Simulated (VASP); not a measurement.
Here is a VASP 6.6.1 calculation.

The input INCAR:

```
SYSTEM = CdH2O2
  ALGO = Fast
  EDIFF = 1E-6
  ENCUT = 520
  GGA = PE
  ISIF = 2
  ISMEAR = -1
  LASPH = .TRUE.
  LCHARG = .FALSE.
  LREAL = .FALSE.
  LWAVE = .FALSE.
  NBANDS = 37
  NELM = 100
  PREC = Accurate
  SIGMA = 0.1
```

KPOINTS

```
Automatic mesh
0
Gamma
  6 4 4
  0.5 0.5 0.5
```

Contents of POSCAR:

```
CdH2O2
1.0
   -0.0938920000     -0.0026200000      3.4607860000
    5.7600960000     -0.0025350000     -0.0034280000
    2.8308150000      5.1950230000      1.7246830000
Cd H O
2 4 4
Direct
    0.8500140000      0.8510910000      0.3071580000
    0.1497860000      0.1579670000      0.6948790000
    0.1681880000      0.6800770000      0.6699150000
    0.8435710000      0.3546340000      0.3253580000
    0.8346160000      0.5052720000      0.9920620000
    0.2482940000      0.6781200000      0.9920760000
    0.4802260000      0.1105660000      0.0095070000
    0.2191000000      0.5930360000      0.5638960000
    0.7671490000      0.1568280000      0.4420160000
    0.9386080000      0.6793010000      0.0095800000
```

Potentials or basis: VASP PAW PBE potentials, release 64 (Cd, H, O).

The run is started by

```sh
$ cat potpaw_PBE.64/Cd/POTCAR potpaw_PBE.64/H/POTCAR potpaw_PBE.64/O/POTCAR > POTCAR
$ mpirun -np 1 vasp_std > vasp.out
```

(1) Estimate the largest force.

(2) Predict the pressure.

(3) Estimate the band gap on the k mesh.

## Answers

(1) 4.068 eV/Å.

(2) -0.9 GPa.

(3) 0.83 eV, indirect (least direct gap 0.89 eV).

Caveat: forces of over 1 eV/Å show positions far from the minimum, so gaps and moduli don't describe the material at rest.

Timing: the PBE single point behind this (10 atoms in its input) took 3.2 min on one MPI rank of Intel Xeon Platinum 8488C (Sapphire Rapids). The host was shared, so the time is rough.
